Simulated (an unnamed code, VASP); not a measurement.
## CuO in VASP and in the unnamed code

The input INCAR:

```
ALGO     = Normal         # electronic algorithm
EDIFF    = 1E-6           # SCF threshold, eV
ENCUT    = 520            # plane-wave cutoff, eV
GGA      = PE             # functional
ISIF     = 2              # what is computed and relaxed
ISMEAR   = -1             # smearing method
LASPH    = True           # aspherical terms in the spheres
LCHARG   = False          # write CHGCAR
LREAL    = False          # projectors in reciprocal space
LWAVE    = False          # write WAVECAR
NBANDS   = 16             # bands
NELM     = 80             # most SCF steps
PREC     = Accurate       # precision mode
SIGMA    = 0.05           # smearing width, eV
```

Contents of KPOINTS:

```
k-points
0
Gamma
  9 9 9
```

POSCAR

```
CuO
1.0
    2.5525506100      0.0000000000      0.0000000000
    0.0000000000      2.5525506100      0.0000000000
    0.0000000000      0.0000000000      2.5525506100
Cu O
1 1
Direct
    0.0000000000      0.0000000000      0.0000000000
    0.5000000000      0.5000000000      0.5000000000
```

File input.yaml:

```yaml
crystal:
  lattice:
    - [2.55255061, 0.0, 0.0]
    - [0.0, 2.55255061, 0.0]
    - [0.0, 0.0, 2.55255061]
  atoms:
    - { symbol: Cu, position: [0.0, 0.0, 0.0] }
    - { symbol: O, position: [0.5, 0.5, 0.5] }
hamiltonian:
  xc: pbe
  pseudopotentials: { kind: paw }
kpoints:
  mp_grid: { grid: [9, 9, 9] }
  band_path:
    path:
      - [[0.0, 0.0, 0.0], [0.0, 0.5, 0.0], [0.5, 0.5, 0.0], [0.0, 0.0, 0.0], [0.5, 0.5, 0.5], [0.0, 0.5, 0.0]]
      - [[0.5, 0.5, 0.0], [0.5, 0.5, 0.5]]
    npoints: 14
scf:
  occupations: { method: fermi_dirac, width: 0.05 }
  n_extra_bands: 6
output:
  forces: true
  stress: true
  eigenvalues: true
  fatbands: false
  write_density: true
  write_potential: true
  elf: true
  volumetric_format: npy
```

Measurements of this composition are mostly on another form, of space group No. 15.

Alike in both runs: functional PBE; k mesh 9 × 9 × 9; occupations fermi-dirac, width 0.05 eV; no spin polarisation.

|  | VASP | unnamed code |
| --- | --- | --- |
| version | VASP 6.6.1 | unnamed code |
| potentials or method | VASP PAW PBE potentials, release 64 (Cu, O) | unnamed-code PAW |
| plane-wave cutoff (eV) | 520 | 420 |
| valence electrons in the cell | 17 | 25 |
| task | single point | band structure |

VASP gave:

```
gap on the k mesh at the Fermi level (eV) : none
pressure (GPa)                            : 21.1
```

**Question.** What did the unnamed code give for the same quantities?

**Answer.** gap on the k mesh at the Fermi level (eV): none; pressure (GPa): 20.9.

A gap of «none» marks a metal or a gap that the smearing closes. The two sets of potentials don't hold the same shells in valence.

Caveats: an odd number of electrons without spin polarisation forces a metal; a magnetic or distorted state may lie lower; the run has no spin polarisation; semilocal functionals often make such compounds metallic where correlation or magnetic order opens a gap, which also shifts bond lengths; so large a pressure means that the cell lies far from this level's equilibrium, or that cutoff or potentials fall short (VASP); the pressure holds a Pulay correction of +0.9 GPa for the finite cutoff (unnamed code).

Run times:

- unnamed code: 1 s of wall time on 2 threads of an Arm Neoverse V1, started by `dft run input.yaml --threads 2 --pin off --max-ram 5632MiB --backend cpu --events-out ev --progress --plain --runs-dir out`.

Each run was timed once on a shared host, so it is rough. A run may also have computed things that aren't shown. The unnamed code was a development build. These times show the scale of the cost.
